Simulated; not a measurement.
Computed with an electronic-structure code, DFT PBE, scalar-relativistic, plane waves, PAW. Settings: cutoff 420 eV, Γ-centred meshes spaced at most about 0.3 Å⁻¹, and about 0.25 Å⁻¹ or finer for metals (2π included), Gaussian smearing. No spin polarisation in the final relaxations.

Temperature and zero-point effects are left out. All come from trial cells, and lower structures may exist.

Task: Which of these relaxed structures of AlV2N3 is the lowest in energy?
A.

```cif
data_structure
_symmetry_space_group_name_H-M 'P-6m2'
_symmetry_Int_Tables_number 187
_cell_length_a 2.7745
_cell_length_b 2.7745
_cell_length_c 7.8389
_cell_angle_alpha 90.000
_cell_angle_beta 90.000
_cell_angle_gamma 120.000
_cell_volume 52.26
loop_
_atom_site_label
_atom_site_type_symbol
_atom_site_symmetry_multiplicity
_atom_site_Wyckoff_symbol
_atom_site_fract_x
_atom_site_fract_y
_atom_site_fract_z
_atom_site_occupancy
Al1 Al 1 f 0.66667 0.33333 0.50000 1
V1 V 2 i 0.66667 0.33333 0.83262 1
N1 N 1 c 0.33333 0.66667 0.00000 1
N2 N 2 h 0.33333 0.66667 0.33630 1
```

B.

```cif
data_structure
_symmetry_space_group_name_H-M 'P-62m'
_symmetry_Int_Tables_number 189
_cell_length_a 4.8061
_cell_length_b 4.8061
_cell_length_c 2.6344
_cell_angle_alpha 90.000
_cell_angle_beta 90.000
_cell_angle_gamma 120.000
_cell_volume 52.70
loop_
_atom_site_label
_atom_site_type_symbol
_atom_site_symmetry_multiplicity
_atom_site_Wyckoff_symbol
_atom_site_fract_x
_atom_site_fract_y
_atom_site_fract_z
_atom_site_occupancy
Al1 Al 1 a 0.00000 0.00000 0.00000 1
V1 V 2 c 0.66667 0.33333 0.00000 1
N1 N 3 g 0.33684 0.33684 0.50000 1
```

C.

```cif
data_structure
_symmetry_space_group_name_H-M 'P6_3/mmc'
_symmetry_Int_Tables_number 194
_cell_length_a 3.3207
_cell_length_b 3.3207
_cell_length_c 12.7945
_cell_angle_alpha 90.000
_cell_angle_beta 90.000
_cell_angle_gamma 120.000
_cell_volume 122.18
loop_
_atom_site_label
_atom_site_type_symbol
_atom_site_symmetry_multiplicity
_atom_site_Wyckoff_symbol
_atom_site_fract_x
_atom_site_fract_y
_atom_site_fract_z
_atom_site_occupancy
Al1 Al 2 c 0.33333 0.66667 0.25000 1
V1 V 4 f 0.33333 0.66667 0.92868 1
N1 N 4 f 0.33333 0.66667 0.08709 1
N2 N 2 d 0.33333 0.66667 0.75000 1
```

Result: C. It has space group P6_3/mmc (No. 194); the next, A, with Al and V ordered on tungsten carbide sites, space group P-6m2 (No. 187), lies 101 meV/atom higher. Counting N atoms around Al and V (those within 1.25 times the shortest such distance or 1.15 times the sum of covalent radii; a plus sign parts nearer from farther groups), the lowest has Al 5, V 4+1 and the next has Al 6, V 6.

Trial moments died out on the coarse mesh in P6_3/mmc, P-6m2 and P-62m; another magnetic start might hold. With atoms moved at random, P-62m came back. Other cells relaxed within their symmetry can be saddle points. Some structure types and database cells were kept out of the candidates from the start, so a known form may be missing.

Wall-clock times with 6 to 12 atoms in the input, where recorded: PBE single point (3 runs), 6.9 to 14 s each; PBE cell relaxation (3 runs), 44 to 80 s each. They ran on one thread of Intel Xeon 6975P-C (Granite Rapids). Launch command: `dft run input.yaml --threads 1 --pin off --max-ram 2560MiB --backend cpu --events-out ev --progress --plain --runs-dir out`. The times give a sense of scale, and aren't a controlled comparison. The hosts were shared, and the program was a development build.
